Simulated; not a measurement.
## From the elastic tensor of GeBr₄ to moduli and sound speeds

Theory: DFT PBE, scalar-relativistic, plane waves, PAW. Plane waves to 420 eV; Γ-centred k mesh 4×4×4; fixed occupations. No spin polarisation.

Space group C2 (No. 5), monoclinic, a = 12.764 Å, b = 6.634 Å, c = 6.705 Å, β = 121.2°. Around Ge lie 4 Br at 2.31 Å; Br on its first site has 1 Ge at 2.31 Å; around Br on its second site lies 1 Ge at 2.31 Å.

The structure comes from a generated guess, relaxed at this level; another structure or a mixture of phases may lie lower. No dispersion correction is applied, so modes and constants that involve weak contacts between layers, chains or molecules come out too soft.

Relaxed-ion constants (GPa, on the Cartesian axes of the calculation):
C11 = 2.0, C12 = 0.7, C13 = 0.6, C15 = 0.1, C22 = 1.3, C23 = 0.6, C25 = 0.1, C33 = 1.4, C35 = 0.2, C44 = 0.4, C46 = 0.1, C55 = 0.4, C66 = 0.6 GPa; the others vanish.

Density 2.682 g/cm³; 5 atoms in 242.89 Å³.

With S = C⁻¹: B_V = (C11+C22+C33+2(C12+C13+C23))/9, G_V = (C11+C22+C33−C12−C13−C23+3(C44+C55+C66))/15, 1/B_R = S11+S22+S33+2(S12+S13+S23), 15/G_R = 4(S11+S22+S33−S12−S13−S23)+3(S44+S55+S66); Hill is their mean. Then v_l = √((B+4G/3)/ρ), v_t = √(G/ρ), v_m = [(2/v_t³+1/v_l³)/3]^(−1/3) and Θ = (ħ/k_B)·v_m·(6π²n/V)^(1/3) for n atoms in the volume V; E = 9BG/(3B+G), ν = (3B−2G)/(2(3B+G)) and A^U = 5G_V/G_R + B_V/B_R − 6.

* Bulk modulus, Voigt / Reuss / Hill: 0.9 / 0.9 / 0.9 GPa
* Shear modulus, Voigt / Reuss / Hill: 0.5 / 0.4 / 0.4 GPa
* Young's modulus: 1 GPa
* Poisson ratio: 0.288
* Pugh ratio B/G: 2.02 (over 1.75, the rule of thumb for ductile)
* Universal anisotropy index: 0.56
* Longitudinal and transverse sound speeds: 746 and 407 m/s
* Debye temperature from the mean sound speed: 37 K

Timing: the PBE elastic-constant run behind this (5 atoms in its input) took 31 min of wall time on one thread of Intel Xeon at 2.7 GHz, with a peak memory of 0.6 GiB. The command was `dft run input.yaml --threads 1 --pin off --max-ram 2560MiB --backend cpu --events-out ev --progress --plain --runs-dir out`. The host was shared with other jobs. The program was a development build.
